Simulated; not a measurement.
## RbCrCl$_{3}$: input and output

input.yaml

```yaml
crystal:
  lattice:
    - [3.65116394, 6.32400072, 0.0]
    - [-3.65116394, 6.32400072, 0.0]
    - [0.0, 0.0, 6.08695198]
  atoms:
    - { symbol: Rb, position: [0.3333, 0.3334, 0.75] }
    - { symbol: Rb, position: [0.6666, 0.6667, 0.25] }
    - { symbol: Cl, position: [0.15754, 0.15754, 0.25] }
    - { symbol: Cl, position: [0.84246, 0.31508, 0.75] }
    - { symbol: Cl, position: [0.68492, 0.15754, 0.25] }
    - { symbol: Cl, position: [0.84246, 0.84246, 0.75] }
    - { symbol: Cl, position: [0.15754, 0.68492, 0.25] }
    - { symbol: Cl, position: [0.31508, 0.84246, 0.75] }
    - { symbol: Cr, position: [0.0, 0.0, 0.0] }
    - { symbol: Cr, position: [0.0, 0.0, 0.5] }
  symmetry: { tolerance: 0.0003 }
kpoints:
  mp_grid: { grid: [6, 6, 6], shift: [0, 0, 0] }
  band_path:
    path:
      - [0.0, 0.0, 0.0]
      - [0.49999999, -3.0e-08, 0.0]
      - [0.66666664, 0.33333329, 0.0]
      - [0.0, 0.0, 0.0]
      - [0.0, 0.0, 0.5]
      - [0.49999999, -3.0e-08, 0.5]
      - [0.66666664, 0.33333329, 0.5]
      - [0.0, 0.0, 0.5]
      - [0.49999999, -3.0e-08, 0.5]
      - [0.49999999, -3.0e-08, 0.0]
      - [0.66666664, 0.33333329, 0.5]
    npoints: 6
magnetization:
  spin_polarized: false
scf:
  occupations: { method: fermi_dirac }
  lower_state_search: "off"
  max_iter: 200
hamiltonian:
  pseudopotentials: { kind: paw }
  xc: r2scan
basis:
  ecutwfc: 500
  fft_grid_basis: typed
output:
  forces: true
  stress: true
  eigenvalues: true
  bader: true
  populations: true
  elf: true
  write_potential: true
  volumetric_format: npy
  dos:
    e_range: [-12, 8]
    de: 0.05
    projected: { site_lists: { Cl: [Cl], Cr: [Cr], Rb: [Rb] } }
checkpoint:
  read: saved_state
```

The saved state is an earlier solution for the same cell, perhaps on another mesh. 

Excerpt of what it printed:

```
Warning: the atoms were moved onto the symmetric positions of the space group found under crystal.symmetry.tolerance 3.0e-4 (fractional; no operation is sought that the atoms, as they stand in a round, miss by more than twice it, and no atom is moved by as much as it), and the run uses the moved positions.
Pseudopotentials: kind: paw
Pseudopotential: Rb, paw, valence charge 9, recommended cutoff 500 eV (meta_gga), Rb.paw
Pseudopotential: Cl, paw, valence charge 7, recommended cutoff 500 eV (meta_gga), Cl.paw
Pseudopotential: Cr, paw, valence charge 14, recommended cutoff 500 eV (meta_gga), Cr.paw
Functional definition: r2SCAN
  exchange = r2scan_x(k0 = k0, k1 = k1, a1 = a1)
  correlation = r2scan_c
Crystal: 10 atoms, lattice volume = 281.095 Å³
Basis set: ecut = 500 eV, 7109 PW (Γ), exchange–correlation on 216×216×180 points (64 copies of the dense FFT grid, shifted against one another)
Bands: 54, of which v1, the nominal top of the filled ones, is band 44 counted from 1 (43 counted from 0)
Symmetry: 24 space group operations
Space group: P63/mmc (ITA 194), of the structure as read, at distance tolerance 2.0e-3 Å
k-points: 28 of 216
Initial density: read from a saved state, or passed on in memory by an earlier SCF of this step, an earlier step, the calling program or the single point that the run made first
Functional: x = r2scan, c = r2scan; τ floored in thin density (d = 2e-4 eV/Å³)
SCF iter   1: F=-19835.3435 eV  Δρ=3.01e-3  dr2=7.07e-3  dr2_τ=1.21e-2
SCF iter   2: F=-19835.3434 eV  Δρ=2.74e-3  dr2=9.26e-3  dr2_τ=6.94e-4
SCF iter   3: F=-19835.3487 eV  Δρ=7.38e-4  dr2=3.78e-4  dr2_τ=1.94e-4
SCF iter   4: F=-19835.3489 eV  Δρ=1.19e-4  dr2=3.30e-5  dr2_τ=6.19e-6
SCF iter   5: F=-19835.3491 eV  Δρ=5.09e-5  dr2=9.24e-6  dr2_τ=2.12e-6
SCF iter   6: F=-19835.3491 eV  Δρ=3.29e-5  dr2=4.72e-6  dr2_τ=2.86e-7
SCF iter   7: F=-19835.3491 eV  Δρ=1.76e-5  dr2=9.70e-7  dr2_τ=3.31e-8
SCF iter   8: F=-19835.3491 eV  Δρ=4.46e-6  dr2=7.97e-8  dr2_τ=4.27e-9
Free energy (F): -19835.3491 eV
Harris-Foulkes:  -19835.3491 eV  (|F-HF|=3.77e-8)
Internal energy: -19834.8397 eV  (E = F + TS)
E sigma→0 (E₀):  -19835.0944 eV
Entropy (-TS):   -0.5094 eV (-50.944 meV/atom)
Fermi energy:    5.0770 eV
--- Forces (eV/Å), atoms counted from 1 ---
  atom   1  Rb     0.0000     0.0000     0.0000
  atom   2  Rb     0.0000     0.0000     0.0000
  atom   3  Cl     0.0000    -0.8419     0.0000
  atom   4  Cl     0.7291    -0.4209     0.0000
  atom   5  Cl     0.7291     0.4209     0.0000
  atom   6  Cl     0.0000     0.8419     0.0000
  atom   7  Cl    -0.7291     0.4209     0.0000
  atom   8  Cl    -0.7291    -0.4209     0.0000
  atom   9  Cr     0.0000     0.0000     0.0000
  atom  10  Cr     0.0000     0.0000     0.0000
--- Stress (GPa, compression-positive) ---
       -4.1962       0.0000       0.0000
        0.0000      -4.1962       0.0000
        0.0000       0.0000      -6.4058
  P = ⅓ Tr σ = -4.9327 GPa (-49.327 kbar)
--- Löwdin populations: 10 sites ---
  site symbol       q [e]
     0     Rb      8.2175
     1     Rb      8.2175
     2     Cl      7.4488
     3     Cl      7.4488
     4     Cl      7.4488
     5     Cl      7.4488
     6     Cl      7.4488
     7     Cl      7.4488
     8     Cr     13.2729
     9     Cr     13.2729
  spilling = 0.0037 (of n_electrons = 88.0000)
--- Bader charges: 10 sites ---
  site symbol  charge [e]  shift [e]
     0     Rb      0.9074     0.0000
     1     Rb      0.9074     0.0000
     2     Cl     -0.7304     0.0013
     3     Cl     -0.7304     0.0013
     4     Cl     -0.7304     0.0013
     5     Cl     -0.7304     0.0013
     6     Cl     -0.7304     0.0013
     7     Cl     -0.7304     0.0013
     8     Cr      1.2839     0.0038
     9     Cr      1.2839     0.0038
```

Total energies depend on the potentials used, so only differences within one code and one set of settings carry meaning.

Origin: a known structure type with other elements, at an estimated volume, so it need not be a known compound. Caveats: no spin polarisation, so a magnetic state may lie lower.

Cost: the run behind this (10 atoms in its input) took 3.2 min of wall time on one thread (processor not recorded). The program was a development build.
